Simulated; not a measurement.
# Sb4Te7Pb: the cost of one run

Method: DFT PBE, scalar-relativistic, plane waves, PAW.

5 further runs of the same task are left out: 1 that didn't finish, 4 set aside as unsound or not needed.

## Step 1: The system as given

It takes space group P-3m1 (No. 164, trigonal). The conventional cell has a = 4.320 Å, b = 4.320 Å, c = 24.570 Å, α = 90.00°, β = 90.00°, γ = 120.00°. Ge (site symmetry -3m) is surrounded by 6 Te at 3.02 Å. Sb (site symmetry 3m) is surrounded by 6 Te at 3.02 to 3.20 Å. Sb (site symmetry 3m) has 6 Te at 3.02 to 3.21 Å as nearest neighbours. Around Te (site symmetry 3m) lie 3 Sb at 3.02 Å. Te (site symmetry 3m) is surrounded by 3 Ge at 3.02 Å and 3 Sb at 3.21 Å. Te (site symmetry -3m) has 6 Sb at 3.20 Å as nearest neighbours.

Structure file:

```xyz
12
Lattice="4.3204 0.0000 0.0000 -2.1602 3.7416 0.0000 0.0000 0.0000 24.5698" Properties=species:S:1:pos:R:3 pbc="T T T"
Ge    0.0000    0.0000   12.2849
Sb    2.1602    1.2472   22.5726
Sb    0.0000    2.4944    8.5704
Sb    0.0000    2.4944    1.9971
Sb    2.1602    1.2472   15.9994
Te    0.0000    2.4944   20.8646
Te    2.1602    1.2472    3.7051
Te    0.0000    0.0000   17.7007
Te    2.1602    1.2472   10.5904
Te    0.0000    2.4944   13.9794
Te    0.0000    0.0000    0.0000
Te    0.0000    0.0000    6.8691
```

It goes back to an entry of the Materials Project.

This cell was relaxed beforehand with the same method: volume 33.10 Å³/atom, gap on the mesh 0.37 eV.

## Step 2: Swap Ge → Pb

The start of Sb4Te7Pb: fractional positions of relaxed GeSb4Te7, cell scaled by 1.011, a guess from tabulated radii.

## Step 3: Probe: one point at the start (Sb4Te7Pb)

Input file input.yaml:

```yaml
crystal:
  lattice:
    - [4.3666132343, 0.0, 0.0]
    - [-2.1833066171, 3.7815979894, 0.0]
    - [0.0, 0.0, 24.8325609868]
  atoms:
    - { symbol: Pb, position: [0.0, 0.0, 0.5] }
    - { symbol: Sb, position: [0.6666666667, 0.3333333333, 0.9187155944] }
    - { symbol: Sb, position: [0.3333333333, 0.6666666667, 0.3488174997] }
    - { symbol: Sb, position: [0.3333333333, 0.6666666667, 0.0812844056] }
    - { symbol: Sb, position: [0.6666666667, 0.3333333333, 0.6511825003] }
    - { symbol: Te, position: [0.3333333333, 0.6666666667, 0.8491992741] }
    - { symbol: Te, position: [0.6666666667, 0.3333333333, 0.1508007259] }
    - { symbol: Te, position: [0.0, 0.0, 0.7204257256] }
    - { symbol: Te, position: [0.6666666667, 0.3333333333, 0.4310323998] }
    - { symbol: Te, position: [0.3333333333, 0.6666666667, 0.5689676002] }
    - { symbol: Te, position: [0.0, 0.0, 0.0] }
    - { symbol: Te, position: [0.0, 0.0, 0.2795742744] }
basis:
  ecutwfc: 420
kpoints:
  mp_grid: { grid: [6, 6, 1] }
hamiltonian:
  xc: pbe
scf:
  occupations: { method: gaussian, width: 0.1 }
output:
  forces: true
  stress: true
  eigenvalues: true
```

Command:

```console
$ dft run input.yaml --threads 2 --pin off --max-ram 5120MiB --backend cpu --events-out ev --progress --plain --runs-dir out
```

What time and memory should one allow on 2 threads of Intel Xeon 6975P-C (Granite Rapids), shared host?

About 6 s, with a peak of 1 GiB.
